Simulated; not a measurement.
## Be started in the widest void in rocksalt MgS, 65 atoms, charge 0

All numbers come from an electronic-structure code (PAW, plane waves, no spin–orbit coupling) at the single k point (¼, ¼, ¼) without its symmetry partners. The atoms were relaxed with PBEsol in a fixed cell; other functionals are single points on those atoms unless said otherwise. The valence top and gap of the host come from its small cell on a dense mesh, with the band extrema sought between the mesh points, lined up by the mean potential, PBEsol gap 2.73 eV, HSE06 gap 3.83 eV, r²SCAN gap 3.49 eV.

Relaxed structure:

```xyz
65
Lattice="10.3640 0.0000 0.0000 0.0000 10.3640 0.0000 0.0000 0.0000 10.3640" Properties=species:S:1:pos:R:3 pbc="T T T"
S     2.6005    0.0207    0.0256
S     2.5733    0.0293    5.1988
S     2.5733    5.1939    0.0343
S     2.5228    5.2186    5.2234
S     7.7586    0.0116    0.0165
S     7.7570    0.0080    5.1781
S     7.7570    5.1733    0.0129
S     7.7300    5.1883    5.1931
S     0.0342    2.6023    0.0264
S    10.3244    2.6110    5.2233
S    10.3464    7.7915    0.0223
S    10.3267    7.8021    5.2122
S     5.1947    2.5787   10.2236
S     5.1332    2.6112    5.1548
S     5.1654    7.7386    0.0183
S     5.1478    7.7958    5.2150
S     0.0342    0.0215    2.6072
S    10.3464    0.0174    7.7964
S    10.3245    5.2185    2.6158
S    10.3267    5.2073    7.8069
S     5.1946   10.2188    2.5836
S     5.1654    0.0133    7.7434
S     5.1332    5.1497    2.6159
S     5.1478    5.2102    7.8007
S     2.6127    2.6553    2.6602
S     2.5507    2.6173    7.8091
S     2.5507    7.8041    2.6221
S     2.5667    7.8026    7.8076
S     7.9082    2.5742    2.5789
S     7.7491    2.5972    7.7408
S     7.7490    7.7359    2.6021
S     7.7491    7.7854    7.7903
Mg    0.0001    0.0107    0.0155
Mg   10.3434    0.0156    5.2055
Mg   10.3434    5.2006    0.0204
Mg   10.3215    5.2161    5.2211
Mg    5.1682   10.2928   10.2976
Mg    5.1640    0.0002    5.1654
Mg    5.1640    5.1604    0.0049
Mg    5.1546    5.2866    5.2915
Mg    2.6077    2.6109    0.0176
Mg    2.4767    2.6040    5.2944
Mg    2.5696    7.7882    0.0250
Mg    2.5432    7.7995    5.2218
Mg    7.8399    2.6045   10.2988
Mg    7.7571    2.5985    5.1657
Mg    7.7609    7.7689    0.0112
Mg    7.7503    7.7846    5.2002
Mg    2.6076    0.0128    2.6158
Mg    2.5696    0.0202    7.7931
Mg    2.4768    5.2895    2.6090
Mg    2.5431    5.2169    7.8044
Mg    7.8399   10.2941    2.6094
Mg    7.7609    0.0064    7.7738
Mg    7.7571    5.1608    2.6033
Mg    7.7504    5.1952    7.7894
Mg    0.0499    2.6299    2.6349
Mg   10.3374    2.6122    7.7997
Mg   10.3374    7.7949    2.6171
Mg   10.3375    7.7938    7.7987
Mg    5.5790    2.1854    2.1901
Mg    5.1425    2.6201    7.7196
Mg    5.1425    7.7147    2.6251
Mg    5.1569    7.7894    7.7942
Be    4.3040    3.5001    3.5049
```

Chemical potentials μ are those of reference phases of the elements at zero temperature by the same functional (the usual solids, diamond for C, grey Sn, and the molecules H2, N2, O2, F2, Cl2, Br2 and S8).

```tsv
functional	E(defect) − E(host) − Σ nμ + q·E_VBM (eV)	monopole (eV)	alignment (eV)	formation energy at E_F = VBM (eV)	moment (μB)	wall time, shared host
PBEsol	3.92	0.00	0.00	3.92	0 (no spin)	15 s on NVIDIA GB300 (relaxation)
HSE06	4.48	0.00	0.00	4.48	0 (no spin)	23 s on NVIDIA GB300
r²SCAN	4.70	0.00	0.00	4.70	0 (no spin)	5.3 s on NVIDIA GB300
```

HSE06 one-electron levels near the gap (the ten most localised at most), from the host's valence top:

```csv
level (eV),spin,filling,atoms sharing it,element of the atom with most weight
-0.17,both,2.00,38.3,spread
-0.13,both,2.00,39.7,spread
3.48,both,2.00,10.4,Be
```

r²SCAN one-electron levels near the gap (the ten most localised at most), from the host's valence top:

```
level (eV)  spin  filling  atoms sharing it  element of the atom with most weight
     -0.15  both     2.00              38.1                                spread
     -0.11  both     2.00              39.7                                spread
      3.33  both     2.00              10.4                                    Be
```

The charge may sit partly in a band of the host, at the cell's one k point and not at the band edge; then the formation energy is too high and the charge correction doesn't apply as it stands.

All elements are taken at their own reference at once; growth conditions shift these energies, within the limits that competing phases set.

One k point and a cell of this size can leave errors of several tenths of an eV in such numbers.
